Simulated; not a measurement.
The calculation used DFT PBE, scalar-relativistic, plane waves, PAW. Several structures of Zn2S were relaxed, and the powder pattern of one of them was computed from 10° to 70° in 2θ (λ = 1.5406 Å; lines under 1 % are left out).

Cu Kα1 powder pattern (kinematic, no thermal factors).
| 2θ (°) | relative intensity |
| --- | --- |
| 17.06 | 7 |
| 19.52 | 95 |
| 24.09 | 32 |
| 26.37 | 16 |
| 28.17 | 13 |
| 28.18 | 7 |
| 29.76 | 100 |
| 29.88 | 4 |
| 32.74 | 8 |
| 33.02 | 98 |
| 34.52 | 7 |
| 37.57 | 49 |
| 39.94 | 61 |
| 41.45 | 60 |
| 44.04 | 68 |
| 45.38 | 60 |
| 47.33 | 41 |
| 47.49 | 11 |
| 48.23 | 43 |
| 48.79 | 20 |
| 48.83 | 1 |
| 49.33 | 32 |
| 49.84 | 16 |
| 49.88 | 12 |
| 52.03 | 7 |
| 52.31 | 33 |
| 52.85 | 3 |
| 54.28 | 2 |
| 54.74 | 7 |
| 55.29 | 1 |
| 57.08 | 4 |
| 57.53 | 2 |
| 58.02 | 7 |
| 58.24 | 3 |
| 61.12 | 1 |
| 64.09 | 4 |
| 64.59 | 2 |
| 65.09 | 40 |
| 65.88 | 6 |
| 66.64 | 4 |
| 66.81 | 2 |
| 67.73 | 5 |
| 67.78 | 7 |
| 68.63 | 8 |
| 69.27 | 22 |

Question: Which structure gives it?
A. Space group P6/mmm (No. 191), hexagonal, a = 4.202 Å, c = 3.572 Å. Zn is surrounded by 3 Zn at 2.43 Å and 6 S at 3.01 Å; S is surrounded by 12 Zn at 3.01 Å.
B. Space group Pnma (No. 62), orthorhombic, a = 9.090 Å, b = 3.994 Å, c = 6.327 Å. Zn on its first site has 1 S at 2.39 Å, 1 Zn at 2.43 Å, 4 Zn at 2.75–2.86 Å and 2 S at 3.00 Å; Zn on its second site has 3 S at 2.43–2.51 Å, 1 Zn at 2.43 Å, 2 Zn at 2.86 Å and 2 Zn at 3.02 Å; around S lie 4 Zn at 2.39–2.51 Å and 2 Zn at 3.00 Å.
C. Space group P-62m (No. 189), hexagonal, a = 7.073 Å, c = 3.670 Å. Zn on its first site has 4 S at 2.58–2.69 Å, 2 Zn at 2.85 Å and 4 Zn at 3.17 Å; Zn on its second site is surrounded by 5 S at 2.81–2.93 Å, 2 Zn at 2.85 Å and 4 Zn at 3.17 Å; around S on a site of symmetry -6 lie 3 Zn at 2.58 Å and 6 Zn at 2.81 Å; 1 more site not described.
D. Space group P4/nmm (No. 129), tetragonal, a = 3.512 Å, c = 8.484 Å. Zn on its first site is surrounded by 4 S at 2.49 Å, 1 S at 2.73 Å, 1 Zn at 3.29 Å and 12 Zn at 3.51–3.62 Å; Zn on its second site has 1 S at 2.46 Å and 4 Zn at 2.59 Å; S is surrounded by 5 Zn at 2.46–2.49 Å and 1 Zn at 2.73 Å.

Answer: B. Its strongest line, at 2θ = 29.76°, has d = λ/(2 sin θ) = 3.000 Å and is the (2 1 0) reflection of the conventional Pnma cell with a = 9.090 Å, b = 3.994 Å, c = 6.327 Å. The others have their strongest lines at 35.2° (A); 35.2° (C); 36.1° (D).

The cells needn't be stable.
